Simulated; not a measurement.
## SnPb5S6 (P4/mmm) at 2 levels of theory

One geometry, relaxed with PBE; plane waves with PAW potentials, scalar-relativistic. No spin polarisation. Gaps are the least over mesh and band path; pressure is positive in compression.

```
CELL_PARAMETERS angstrom
4.23248 0.00000 0.00000
0.00000 4.23248 0.00000
0.00000 0.00000 17.95447
ATOMIC_POSITIONS crystal
Sn 0.00000 0.00000 0.50000
Pb 0.00000 0.00000 0.16759
Pb 0.50000 0.50000 0.33499
Pb 0.50000 0.50000 0.66501
Pb 0.00000 0.00000 0.83241
Pb 0.50000 0.50000 0.00000
S 0.00000 0.00000 0.00000
S 0.50000 0.50000 0.16715
S 0.00000 0.00000 0.33682
S 0.50000 0.50000 0.50000
S 0.00000 0.00000 0.66318
S 0.50000 0.50000 0.83285
```

```tsv
level	cutoff (eV)	k mesh	gap (eV)	pressure (GPa)
PBE	420	8×8×2	0.12	0.0
```

**Question.** What comes out on the same cell with LDA?

**Answer.**
| level | cutoff (eV) | k mesh | gap (eV) | pressure (GPa) |
| --- | --- | --- | --- | --- |
| LDA | 420 | 8×8×2 | 0.02 | -4.5 |

Spin-orbit coupling matters for the bands of heavy elements and is left out.

The cell was found from a structure generator's guess, not taken from experiment.

Wall-clock times with 12 atoms in the input, where recorded: PBE cell relaxation, 54 s; PBE single point, 1.8 min; LDA single point, 1.9 min. They ran on one thread of Intel Xeon 6975P-C (Granite Rapids). The times give a sense of scale, and aren't a controlled comparison. The hosts were shared with other jobs. The program was a development build.
